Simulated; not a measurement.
# CrB-type ScSi

Method: PBE, scalar-relativistic; no spin polarisation; PAW, 420 eV, 10×10×10 k-mesh, Gaussian smearing of 0.05 eV; PAW files: the program's generated set soft_2.

```
Sc Si
1.0
     1.99853   -4.95577    0.00000
     1.99853    4.95577    0.00000
     0.00000    0.00000    3.66443
Sc Si
2 2
Direct
  0.86101 0.13899 0.25000
  0.13899 0.86101 0.75000
  0.58129 0.41871 0.25000
  0.41871 0.58129 0.75000
```

The start was a prototype's sites filled with these elements, not a measured cell.

Cell and atoms are those of this level's equilibrium.

The cell has space group Cmcm (read at 0.01 Å). In it the stress is 0.03, -0.01, 0.03, 0.00, 0.00, 0.00 GPa and the largest force component 0.004 eV/Å. Each change below starts from this cell, without further relaxation. Stress is in GPa, positive in compression, in the order xx, yy, zz, yz, xz, xy; energies are counted from the cell above and are free energies with the smearing's entropy, which match forces and stress in a metal.

Problem. One atom was moved along a Cartesian axis, and these forces appeared. Which atom, and about how far?
```tsv
atom	Fx (eV/Å)	Fy	Fz
Sc1	-0.705	0.026	0.000
Sc2	0.117	0.005	0.000
Si3	0.112	-0.011	0.000
Si4	0.476	-0.021	0.000
```

Solution. Atom 1 (Sc) is moved by 0.08 Å along x; the energy changes by 28.2 meV per cell.

Problem. One atom was moved along a Cartesian axis, and these forces appeared. Which atom, and about how far?
```tsv
atom	Fx (eV/Å)	Fy	Fz
Sc1	0.000	-0.031	0.254
Sc2	0.000	-0.120	-1.388
Si3	0.000	0.117	0.876
Si4	0.000	0.034	0.258
```

Solution. Atom 2 (Sc) is moved by 0.20 Å along z; the energy changes by 138.7 meV per cell.

Problem. What stress follows from an engineering strain of -1 % in xz, atoms carried along?

Solution. 0.05, -0.01, 0.05, 0.00, 1.14, 0.00 GPa; the energy changes by 2.6 meV per cell.
The change of the stress over the strain gives a clamped-atom stiffness of about 114 GPa for this component.
In a harmonic crystal the energy would rise by V(½Cε² − σ₀ε), with σ₀ the stress of the unstrained cell, = 2.6 meV, which matches.

Problem. What stress follows from an engineering strain of -1 % in yy, atoms carried along?

Solution. 0.41, 2.52, 0.35, 0.00, 0.00, 0.00 GPa; the energy changes by 5.6 meV per cell.
| atom | Fx (eV/Å) | Fy | Fz |
| --- | --- | --- | --- |
| Sc1 | 0.000 | -0.019 | 0.000 |
| Sc2 | 0.000 | 0.019 | 0.000 |
| Si3 | 0.000 | -0.021 | 0.000 |
| Si4 | 0.000 | 0.021 | 0.000 |
The change of the stress over the strain gives a clamped-atom stiffness of about 253 GPa for this component, a secant value that lies under the elastic constant in tension and over it in compression, by several per cent for each per cent of strain.
In a harmonic crystal the energy would rise by V(½Cε² − σ₀ε), with σ₀ the stress of the unstrained cell, = 5.7 meV, which matches.

Problem. All atoms and the cell are disturbed at random:
```xyz
4
Lattice="1.9909 -4.8433 0.0309 2.0195 4.8548 -0.0215 0.0086 -0.0194 3.6591" Properties=species:S:1:pos:R:3 pbc="T T T"
Sc    1.9809   -3.5451    0.8890
Sc    1.9220    3.5064    2.6221
Si    2.0742   -0.7774    1.1051
Si    2.0608    0.8004    2.7206
```
Give the energy change, the stress and the forces.

Solution. 524.8 meV per cell; stress 4.05, 7.12, 4.39, 2.86, 2.16, -1.60 GPa.
```tsv
atom	Fx (eV/Å)	Fy	Fz
Sc1	0.398	0.432	0.396
Sc2	1.579	-0.358	1.513
Si3	-1.383	-0.499	-2.828
Si4	-0.595	0.424	0.919
```

Problem. All atoms and the cell are disturbed at random:
```
CELL_PARAMETERS angstrom
2.06067 -4.95407 0.04510
1.98136 4.92209 -0.06614
-0.01929 -0.04113 3.67074
ATOMIC_POSITIONS crystal
Sc 0.83700 0.12130 0.24772
Sc 0.15510 0.87339 0.74114
Si 0.58815 0.42228 0.25480
Si 0.41975 0.58303 0.75635
```
Give the energy change, the stress and the forces.

Solution. 96.2 meV per cell; stress -1.57, 1.03, -0.90, 1.42, 1.27, 2.11 GPa.
```tsv
atom	Fx (eV/Å)	Fy	Fz
Sc1	0.890	-0.314	0.249
Sc2	-0.524	0.217	0.202
Si3	0.082	0.242	-0.314
Si4	-0.448	-0.145	-0.136
```

Cost: 7 timed runs behind this (PBE single point; inputs of 4 atoms) took 6.3 to 46 s of wall time each (median 25 s), on 2 threads of Arm Neoverse V2. Launch command: `dft run input.yaml --threads 2 --pin off --max-ram 2662MiB --backend cpu --events-out ev --progress --plain --runs-dir out`. The hosts were shared with other jobs. The program was a development build.
